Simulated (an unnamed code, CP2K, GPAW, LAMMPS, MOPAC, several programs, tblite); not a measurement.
# GaN: cheap methods against density-functional theory, part 2 of 2

GaN is computed with 13 methods, from the cheapest up to r2SCAN.

Several programs; a static lattice, no spin polarisation. The steps go on from the part before.

## 6. PBE/SZV (small basis, CP2K 2026.2)

A small atomic basis brings errors of its own in gap and pressure, and the grid adds noise to the pressure.

Contents of run.inp:

```
&GLOBAL
 PROJECT run
 RUN_TYPE ENERGY_FORCE
 PRINT_LEVEL LOW
&END GLOBAL
&FORCE_EVAL
 METHOD QS
 STRESS_TENSOR ANALYTICAL
 &DFT
  BASIS_SET_FILE_NAME BASIS_MOLOPT
  POTENTIAL_FILE_NAME GTH_POTENTIALS
  &QS
   EXTRAPOLATION USE_GUESS
  &END QS
  &MGRID
   CUTOFF 500
   REL_CUTOFF 50
  &END MGRID
  &XC
   &XC_FUNCTIONAL PBE
   &END XC_FUNCTIONAL
  &END XC
  &KPOINTS
   SCHEME MONKHORST-PACK 5 5 5
   SYMMETRY F
   FULL_GRID F
  &END KPOINTS
  &SCF
   ADDED_MOS 8
   EPS_SCF 1e-6
   MAX_SCF 80
   &DIAGONALIZATION
   &END DIAGONALIZATION
   &MIXING
    METHOD BROYDEN_MIXING
    ALPHA 0.3
   &END MIXING
   &SMEAR
    METHOD FERMI_DIRAC
    ELECTRONIC_TEMPERATURE [K] 232
   &END SMEAR
   &PRINT
    &ITERATION_INFO
    &END ITERATION_INFO
   &END PRINT
  &END SCF
  &PRINT
   &BAND_STRUCTURE
    FILE_NAME bands.bs
    ADDED_MOS 6
    &KPOINT_SET
     UNITS B_VECTOR
     SPECIAL_POINT 0.00000000 0.00000000 0.00000000
     NPOINTS 0
    &END KPOINT_SET
    &KPOINT_SET
     UNITS B_VECTOR
     SPECIAL_POINT -0.50000000 -0.50000000 0.00000000
     NPOINTS 0
    &END KPOINT_SET
    &KPOINT_SET
     UNITS B_VECTOR
     SPECIAL_POINT -0.37500000 -0.37500000 0.25000000
     NPOINTS 0
    &END KPOINT_SET
    &KPOINT_SET
     UNITS B_VECTOR
     SPECIAL_POINT -0.37500000 0.00000000 0.37500000
     NPOINTS 0
    &END KPOINT_SET
    &KPOINT_SET
     UNITS B_VECTOR
     SPECIAL_POINT 0.00000000 0.00000000 0.50000000
     NPOINTS 0
    &END KPOINT_SET
    &KPOINT_SET
     UNITS B_VECTOR
     SPECIAL_POINT -0.50000000 -0.25000000 0.25000000
     NPOINTS 0
    &END KPOINT_SET
    &KPOINT_SET
     UNITS B_VECTOR
     SPECIAL_POINT 0.25000000 0.00000000 0.00000000
     NPOINTS 0
    &END KPOINT_SET
    &KPOINT_SET
     UNITS B_VECTOR
     SPECIAL_POINT 0.00000000 0.25000000 0.00000000
     NPOINTS 0
    &END KPOINT_SET
    &KPOINT_SET
     UNITS B_VECTOR
     SPECIAL_POINT 0.00000000 0.00000000 0.25000000
     NPOINTS 0
    &END KPOINT_SET
    &KPOINT_SET
     UNITS B_VECTOR
     SPECIAL_POINT 0.25000000 0.25000000 0.00000000
     NPOINTS 0
    &END KPOINT_SET
    &KPOINT_SET
     UNITS B_VECTOR
     SPECIAL_POINT 0.25000000 0.00000000 0.25000000
     NPOINTS 0
    &END KPOINT_SET
    &KPOINT_SET
     UNITS B_VECTOR
     SPECIAL_POINT 0.00000000 0.25000000 0.25000000
     NPOINTS 0
    &END KPOINT_SET
    &KPOINT_SET
     UNITS B_VECTOR
     SPECIAL_POINT 0.25000000 0.25000000 0.25000000
     NPOINTS 0
    &END KPOINT_SET
   &END BAND_STRUCTURE
  &END PRINT
 &END DFT
 &SUBSYS
  &CELL
   A 3.18049919 0.00000000 0.00000000
   B 1.59024959 2.75439309 0.00000000
   C 1.59024959 0.91813103 2.59686671
  &END CELL
  &COORD
   SCALED
   Ga -0.00000000 0.00000000 0.00000000
   N 0.25000000 0.25000000 0.25000000
  &END COORD
  &KIND Ga
   BASIS_SET SZV-MOLOPT-SR-GTH
   POTENTIAL GTH-PBE
  &END KIND
  &KIND N
   BASIS_SET SZV-MOLOPT-SR-GTH
   POTENTIAL GTH-PBE
  &END KIND
 &END SUBSYS
 &PRINT
  &STRESS_TENSOR
  &END STRESS_TENSOR
  &FORCES
  &END FORCES
 &END PRINT
&END FORCE_EVAL
```

On the command line:

```sh
cp2k.psmp -i run.inp
```

The log of the run, cut to the lines that bear on the results:

```text
[...]
 CP2K| version string:                                       CP2K version 2026.2
[...]
                             - Atoms:                                          2
[...]
                             - Spherical basis functions:                     13
[...]
 Number of electrons:                                                         18
[...]
  *** SCF run converged in     9 steps ***
[...]
  Overlap energy of the core charge distribution:               0.00000000567986
  Self energy of the core charge distribution:               -122.14453681889931
  Core Hamiltonian energy:                                     37.11409712505067
  Hartree energy:                                              13.38871613640092
  Exchange-correlation energy:                                -12.87411565524122
  Electronic entropic energy:                                  -0.00000000000000
  Fermi energy:                                                 0.28145900108197
  Total energy:                                               -84.51583920700907
  Total energy (extrapolated to T->0):                        -84.51583920700907
[...]
 ENERGY| Total FORCE_EVAL ( QS ) energy [hartree]            -84.515838134174729
[...]
```

Gap 1.94 eV; pressure 13.4 GPa.

Further single points at scaled volumes (the reference cell, shape and fractional coordinates held; logs not shown):

```
volume (Å³/atom)  energy (meV/atom, from the lowest)
           10.01                               287.1
           10.69                               119.8
           11.37                                31.2
           12.06                                 0.0
           12.74                                10.8
```

A third-order Birch-Murnaghan fit gives V₀ = 12.19 Å³ an atom and B₀ = 164 GPa, with shape and fractional coordinates held.

## 7. coarse PBE (low cutoff and mesh, the unnamed code)

Contents of input.yaml:

```yaml
crystal:
  lattice:
    - [0.0, 2.2489525428, 2.2489525428]
    - [2.2489525428, 0.0, 2.2489525428]
    - [2.2489525428, 2.2489525428, 0.0]
  atoms:
    - { symbol: Ga, position: [0.0, 0.0, 0.0] }
    - { symbol: "N", position: [0.25, 0.25, 0.25] }
kpoints:
  mp_grid: { grid: [4, 4, 4] }
  band_path:
    path:
      - [0.0, 0.0, 0.0]
      - [-0.5, -0.5, 0.0]
      - [-0.375, -0.375, 0.25]
      - [-0.375, 0.0, 0.375]
      - [0.0, 0.0, 0.5]
      - [-0.5, -0.25, 0.25]
    npoints: 1
hamiltonian:
  xc: pbe
scf:
  occupations: { method: fermi_dirac, width: 0.02 }
  n_extra_bands: 4
output:
  forces: true
  stress: true
  eigenvalues: true
basis:
  ecutwfc: 260
```

On the command line:

```sh
dft run input.yaml --threads 2 --pin off --max-ram 3686MiB --backend cpu --events-out ev --progress --plain --runs-dir out
```

The log of the run, cut to the lines that bear on the results:

```text
Warning: basis.ecutwfc = 260 eV is below the records' recommended 420 eV, and the density's cutoff is lower with it unless basis.ecutrho_ratio is high enough to keep the records' density cutoff: compare with a run at a higher cutoff
Warning: RAYON_NUM_THREADS=2 ignored (pool sized by the plan → 2); use --threads N
scf.n_extra_bands = 4 over 9 filled bands (N_el = 18.0): the run solves 13 bands
[...]
Pseudopotentials: kind: paw
Pseudopotential: Ga, paw, valence charge 13, recommended cutoff 420 eV (normal), Ga.paw
[...]
E sigma→0 (E₀):  -4166.222026 eV
Fermi energy:    10.770254 eV
[...]
--- Forces (eV/Å), atoms counted from 1 ---
  atom   1  Ga     0.00000000    -0.00000000    -0.00000000
  atom   2  N     -0.00000000     0.00000000     0.00000000
[...]
--- Stress (GPa, compression-positive) ---
       19.116812      -0.000000       0.000000
       -0.000000      19.116812       0.000000
       -0.000000       0.000000      19.116812
  P = ⅓ Tr σ = 19.1168 GPa (191.168 kbar)
--- Band table (eV; the first three rows and the last of 8) ---
  k-point 0: bands = ["-6.3300", "-4.3661", "-4.3661", "-4.3661", "-4.0727", "-4.0727", "10.1372", "10.1372", "10.1372", "11.3814", "20.1434", "20.1434", "20.1434"]
[...]
```

Run time: 0.3 s. Hardware: 2 threads of Arm Neoverse V2, shared host; peak memory 0.24 GiB.

Gap 1.24 eV; pressure 19.1 GPa.

Further single points at scaled volumes (the reference cell, shape and fractional coordinates held; logs not shown):

```
volume (Å³/atom)  energy (meV/atom, from the lowest)
           10.46                               235.2
           10.92                                95.2
           11.37                                78.7
           11.83                                58.8
           12.28                                 0.0
           12.74                                40.2
```

No fit is made from these points.

## 8. PBE (plane waves, the unnamed code)

input.yaml, as its differences from that of step 7:

```diff
@@ -9,3 +9,3 @@
 kpoints:
-  mp_grid: { grid: [4, 4, 4] }
+  mp_grid: { grid: [10, 10, 10] }
   band_path:
@@ -22,3 +22,3 @@
 scf:
-  occupations: { method: fermi_dirac, width: 0.02 }
+  occupations: { method: fixed }
   n_extra_bands: 4
@@ -28,3 +28 @@
   eigenvalues: true
-basis:
-  ecutwfc: 260
```

On the command line:

```sh
dft run input.yaml --threads 2 --pin off --max-ram 3686MiB --backend cpu --events-out ev --progress --plain --runs-dir out
```

The log of the run:

```text
Warning: RAYON_NUM_THREADS=2 ignored (pool sized by the plan → 2); use --threads N
scf.n_extra_bands = 4 over 9 filled bands (N_el = 18.0): the run solves 13 bands
Engine: dft, aarch64-unknown-linux-gnu
[... 2 set-up lines as earlier in the session ...]
Pseudopotential: N, paw, valence charge 5, recommended cutoff 420 eV (normal), N.paw
Functional definition: PBE
  parameter kappa = 0.804
  parameter beta = 0.06672455060314922
  exchange = pbe_x(kappa = kappa, mu = beta*pi^2/3)
  correlation = pbe_c(beta = beta)
Crystal: 2 atoms, lattice volume = 22.749 Å³
Basis set: ecut = 420 eV, 459 PW (Γ), exchange–correlation on 48×48×48 points (8 copies of the dense FFT grid, shifted against one another)
Bands: 13, of which v1, the nominal top of the filled ones, is band 9 counted from 1 (8 counted from 0)
Symmetry: 24 space group operations
Space group: F-43m (ITA 216), of the structure as read, at distance tolerance 2.8e-5 Å
k-points: 47 of 1000 (time reversal used)
Non-local potential: Ga, projectors of the file, l = 0: 2, l = 1: 2, l = 2: 3, l = 3: 1
Non-local potential: N, projectors of the file, l = 0: 2, l = 1: 2, l = 2: 1
PAW form: soft (Blöchl's): semilocal exchange-correlation on the pseudo side does not see the compensation charge
PAW one-centre angular grid: Ga, 590 points (default); XC on 64 Gauss nodes
PAW one-centre angular grid: N, 110 points (default); XC on 64 Gauss nodes
Initial density: superposition of atomic densities (neutral atoms: chi_scale 0, normalization atom), corrected by the library's trained network
Initial wavefunctions: pseudopotential atomic-orbital guess
Functional: x = pbe(κ = 0.804, μ = 0.2195149727645171), c = pbe(β = 0.06672455060314922)
SCF iter   1: F=—  HF=-4167.892945 eV  |F-HF|=—  |Δ(HF+E_count)|=         —  Δρ=6.30e-4  dr2=2.89e-5  ethr=1.77e-3  ⟨swp⟩=4.3  Hψ=2806  notcnv=0  defer=70
preconditioner: auto → none  [insulator: Δε(μ)=1.753 eV  Ē_g=18.799 eV  n_scr=8 (ndim 8)  ℏωp=33.0 eV  f_vac=0.001  ε∞_Penn≈4.1]
SCF iter   2: F=—  HF=-4167.893243 eV  |F-HF|=—  |Δ(HF+E_count)|=   2.98e-4  Δρ=3.35e-4  dr2=7.62e-6  ethr=1.60e-7  ⟨swp⟩=2.8  Hψ=1564  notcnv=0  defer=89
SCF iter   3: F=—  HF=-4167.893284 eV  |F-HF|=—  |Δ(HF+E_count)|=   4.13e-5  Δρ=1.39e-4  dr2=1.38e-6  ethr=4.23e-8  ⟨swp⟩=2.0  Hψ=1014  notcnv=0  defer=92
SCF iter   4: F=—  HF=-4167.893294 eV  |F-HF|=—  |Δ(HF+E_count)|=   9.55e-6  Δρ=2.11e-5  dr2=8.17e-8  ethr=7.69e-9  ⟨swp⟩=2.0  Hψ=1034  notcnv=0  defer=93
iter 5 did not close the SCF: its close was put off for the readings that it lacked (scf_convergence_deferred on its scf_iter line)
SCF iter   5: F=-4167.893294 eV  HF=-4167.893294 eV  |F-HF|=2.87e-8  |Δ(HF+E_count)|=   9.90e-9  Δρ=1.42e-5  dr2=3.75e-8  ethr=4.54e-10  ⟨swp⟩=2.0  Hψ=1034  notcnv=0  defer=92
SCF iter   6: F=-4167.893294 eV  HF=-4167.893294 eV  |F-HF|=1.01e-8  |Δ(HF+E_count)|=   4.61e-9  Δρ=7.88e-6  dr2=1.28e-8  ethr=2.08e-10  ⟨swp⟩=4.8  Hψ=3008  notcnv=0
SCF 1 converged in 6 iterations: F = -4167.893294 eV  dr2 = 1.28e-8
NSCF: frozen V_eff on 6 k-points
SCF converged after 6 iterations
Free energy (F): -4167.893294 eV
Harris-Foulkes:  -4167.893294 eV  (|F-HF|=1.01e-8)
Internal energy: -4167.893294 eV  (E = F + TS)
E sigma→0 (E₀):  -4167.893294 eV
Fermi energy:    9.742183 eV
--- Per-component energies (eV) ---
  E_band       = -4.169682
  E_kinetic    = 247.385686
  E_local      = -1945.179286  (includes V_loc(G=0)·N_el)
  E_nonlocal   = 474.323996
  E_hartree    = 895.366066
  E_xc         = -128.913303
  E_vxc        = -134.287804  (∫ρ·V_xc dr)
  E_paw        = -2120.231350  (= ΣΔE_a)
  E_vpaw       = -437.142796  (= ΣTr[D̂ρ^β])
  E_aug_tail   = 0.000127  (compensation charges beyond the density's cutoff)
  E_ewald      = -1590.645229
  E_smearing   = -0.000000  (= −TS)
  E_closure    = -0.000000  (closes the sum)
  Σ components = -4167.893294   (vs F -4167.893294, Δ=0.00e0)
--- Forces (eV/Å), atoms counted from 1 ---
  atom   1  Ga     0.00000000    -0.00000000     0.00000000
  atom   2  N     -0.00000000     0.00000000     0.00000000
  max |Σ_I F_I| component: 2.89e-17 eV/Å
--- Stress (GPa, compression-positive) ---
        6.219492      -0.000000       0.000000
        0.000000       6.219492       0.000000
       -0.000000       0.000000       6.219492
  P = ⅓ Tr σ = 6.2195 GPa (62.195 kbar)
--- Band table (eV; the first three rows and the last of 47) ---
  k-point 0: bands = ["-6.2407", "-3.7506", "-3.7506", "-3.7506", "-3.4274", "-3.4274", "9.7422", "9.7422", "9.7422", "11.4980", "20.0920", "20.0920", "20.0920"]
  k-point 1: bands = ["-6.1302", "-3.7368", "-3.7368", "-3.7112", "-3.4287", "-3.4287", "8.6446", "9.6355", "9.6355", "12.3525", "19.5937", "20.2561", "20.2561"]
  k-point 2: bands = ["-5.8529", "-3.7049", "-3.7049", "-3.5463", "-3.4276", "-3.4276", "6.8273", "9.3709", "9.3709", "13.4342", "18.8117", "20.5176", "20.5176"]
  k-point 46: bands = ["-5.1620", "-3.6087", "-3.5629", "-3.4303", "-3.4004", "-1.4748", "3.9702", "6.1287", "6.1548", "15.5822", "17.9955", "20.5093", "20.9616"]
```

It took 0.9 s on 2 threads of Arm Neoverse V2, shared host; peak memory 0.27 GiB.

Gap 1.76 eV; pressure 6.2 GPa.

An earlier relaxation at this level, not shown, gives 11.76 Å³ an atom.

Further single points at scaled volumes (its own cell, shape and fractional coordinates held; logs not shown):

```csv
volume (Å³/atom),"energy (meV/atom, from the lowest)"
11.06,25.4
11.41,6.0
11.76,0.0
12.11,5.4
12.47,20.5
```

A third-order Birch-Murnaghan fit gives V₀ = 11.76 Å³ an atom and B₀ = 172 GPa, with shape and fractional coordinates held.

## 9. r2SCAN (plane waves, the unnamed code)

input.yaml, as its differences from that of step 8:

```diff
@@ -20,3 +20,3 @@
 hamiltonian:
-  xc: pbe
+  xc: r2scan
 scf:
```

On the command line:

```sh
dft run input.yaml --threads 2 --pin off --max-ram 3686MiB --backend cpu --events-out ev --progress --plain --runs-dir out
```

The log of the run, cut to the lines that bear on the results:

```text
Warning: RAYON_NUM_THREADS=2 ignored (pool sized by the plan → 2); use --threads N
scf.n_extra_bands = 4 over 9 filled bands (N_el = 18.0): the run solves 13 bands
[...]
[... 1 set-up line as earlier in the session ...]
Pseudopotential: Ga, paw, valence charge 13, recommended cutoff 500 eV (meta_gga), Ga.paw
Pseudopotential: N, paw, valence charge 5, recommended cutoff 500 eV (meta_gga), N.paw
Functional definition: r2SCAN
[...]
Crystal: 2 atoms, lattice volume = 22.749 Å³
[...]
  atom   1  Ga     0.00000000    -0.00000000    -0.00000000
  atom   2  N     -0.00000000     0.00000000    -0.00000000
[...]
--- Stress (GPa, compression-positive) ---
       -0.002827      -0.000000      -0.000000
        0.000000      -0.002827       0.000000
       -0.000000       0.000000      -0.002827
  P = ⅓ Tr σ = -0.0028 GPa (-0.028 kbar)
--- Band table (eV; the first three rows and the last of 47) ---
  k-point 0: bands = ["-7.3147", "-4.4299", "-4.4299", "-4.4299", "-4.0814", "-4.0814", "9.4662", "9.4662", "9.4662", "11.6345", "20.5292", "20.5292", "20.5292"]
[...]
```

Run time: 1.8 s. Hardware: 2 threads of Arm Neoverse V2, shared host; peak memory 0.34 GiB.

Gap 2.17 eV; pressure 0.0 GPa.

An earlier relaxation at this level, not shown, gives 11.37 Å³ an atom.

Further single points at scaled volumes (its own cell, shape and fractional coordinates held; logs not shown):

```csv
volume (Å³/atom),"energy (meV/atom, from the lowest)"
10.69,28.0
11.03,6.6
11.37,0.0
11.72,6.0
12.06,22.7
```

A third-order Birch-Murnaghan fit gives V₀ = 11.37 Å³ an atom and B₀ = 197 GPa, with shape and fractional coordinates held.

## 10. All methods side by side

Run the same way but not shown above: GaN.tersoff, GFN1-xTB (tblite), GFN2-xTB (tblite), PBE/DZVP, PBE/single-zeta, GLLB-SC.

Gap and time are those of the single point on the reference cell; the volume comes from each method's relaxation, or else from its energy curve; the modulus is at fixed shape. Times are rough (shared host). GLLB-SC's gap includes its derivative discontinuity.

| method | kind | gap (eV) | volume (Å³/atom) | B₀ (GPa) | atoms computed | CPU time |
| --- | --- | --- | --- | --- | --- | --- |
| GaN.sw | force field | – | 11.48 | 206 | 2 | – |
| GaN.tersoff | force field | – | 11.38 | 208 | 2 | – |
| PM6 | semi-empirical | 4.90 | – | – | 64 | – |
| PM7 | semi-empirical | 2.90 | 11.34 | 370 | 64 | – |
| GFN1-xTB (tblite) | tight binding | 1.48 | – | – | 64 | – |
| GFN2-xTB (tblite) | tight binding | 1.93 | 10.93 | 134 | 64 | – |
| PBE/DZVP | small basis | 1.74 | 11.91 | 168 | 2 | – |
| PBE/single-zeta | small basis | 2.07 | – | – | 2 | – |
| PBE/SZV | small basis | 1.94 | 12.19 | 164 | 2 | – |
| coarse PBE | low cutoff and mesh | 1.24 | – | – | 2 | 0.48 s |
| GLLB-SC | model potential | 2.58 | – | – | 2 | – |
| PBE | plane waves | 1.76 | 11.76 | 172 | 2 | 1.7 s |
| r2SCAN | plane waves | 2.17 | 11.37 | 197 | 2 | 3.4 s |

## 11. Outcome

What follows sums up all 2 parts.

```
                                               quantity                                             value
                                                 r2SCAN            gap 2.17 eV, 11.37 Å³/atom, B₀ 197 GPa
         gap: nearest and farthest of the other methods        PBE/single-zeta (-0.10 eV), PM6 (+2.73 eV)
      volume: nearest and farthest of the other methods            GaN.tersoff (+0.0 %), PBE/SZV (+7.2 %)
bulk modulus: nearest and farthest of the other methods  GaN.sw, GaN.tersoff (about 5 % off); PM7 (+88 %)
```

**Reading.** For the gap, of the 9 methods compared (full PBE left aside), PBE/single-zeta comes nearest to r2SCAN and PM6 is farthest. Among the 6 methods compared for the volume (full PBE left aside), GaN.tersoff is nearest to r2SCAN and PBE/SZV farthest. For the bulk modulus (full PBE left aside), GaN.sw, GaN.tersoff tie for nearest to r2SCAN; PM7 is farthest. Classical potentials are fitted to lattice constants of common crystals, so a close volume there is built in, not predicted. A minimal basis or a coarse cutoff and mesh shifts results by its own error, so closeness to r2SCAN can be chance. Cluster runs see only the k-points that fold onto the zone centre, so their gaps can miss the band edges. GLLB-SC is compared with its derivative discontinuity added. No volume is given for PM6, GFN1-xTB (tblite), PBE/single-zeta, coarse PBE, which can hide a larger miss. r2SCAN is a yardstick, not the truth: it usually gives gaps below the measured ones. Against the measured gap of GaN, 3.299 eV (direct; 0 K; a printed reference work, textbook), the calculated 2.17 eV is off by -1.13 eV. That value is r2SCAN's. Of all methods here PM7 lies nearest to the measured gap (2.90 eV), which may be luck in a method this rough.
